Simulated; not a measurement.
Theory: DFT PBE, scalar-relativistic, plane waves, PAW. Cutoff 420 eV, Γ-centred meshes of about 0.25 Å⁻¹ or finer for metals and 0.3 Å⁻¹ for insulators (2π included), Gaussian smearing. No spin polarisation.

This relaxed Ca3Zr3N2 cell comes from a structure search over trial cells.

```
Ca Zr N
1.0
     3.45316    0.00000    0.00000
    -1.72658    2.99052    0.00000
     0.00000    0.00000   17.29909
Ca Zr N
3 3 2
Cartesian
  1.7266 0.9968 5.3355
  0.0000 1.9937 11.9636
  0.0000 0.0000 8.6495
  0.0000 0.0000 0.0000
  0.0000 1.9937 2.3552
  1.7266 0.9968 14.9439
  0.0000 1.9937 15.9566
  1.7266 0.9968 1.3425
```

Question: Is this structure dynamically stable?

Answer: As far as tested, yes. The phonons on a 3×3×1 q mesh of the computed 8-atom cell show no imaginary mode. (Phonon run: 12×12×2 k mesh, Gaussian smearing of 0.10 eV.) After random moves of the atoms it relaxes back. The optical modes at Γ run from 36 to 450 cm⁻¹, and the highest mode on the mesh lies at 469 cm⁻¹. Ca on a site of symmetry 3m is surrounded by 6 Ca at 3.45 Å, 3 Zr at 3.59 Å, 3 Ca at 3.87 Å and 1 N at 3.99 Å; Ca on a site of symmetry -3m is surrounded by 6 Ca at 3.45 Å and 6 Ca at 3.87 Å; Zr on a site of symmetry -3m is surrounded by 6 N at 2.40 Å, 6 Zr at 3.09 Å and 6 Zr at 3.45 Å; around N lie 3 Zr at 2.24 Å, 3 Zr at 2.40 Å, 9 N at 3.34–3.45 Å, 1 Zr at 3.70 Å and 1 Ca at 3.99 Å; 1 more site not described. The phonon run warned that its eigensolver hadn't fully converged.

Phonons of metals hang on the k mesh and the smearing.

Wall-clock times, where recorded: PBE cell relaxation (8 atoms), 2.2 min on one thread; PBE phonon run, 28 min on 3 threads. They ran on Intel Xeon at 2.7 GHz. Launch command of the longer: `dft run input.yaml --threads 3 --pin off --max-ram 7680MiB --backend cpu --events-out ev --progress --plain --runs-dir out`. Each time covers all that its run computed. The hosts were shared, and the program was a development build.
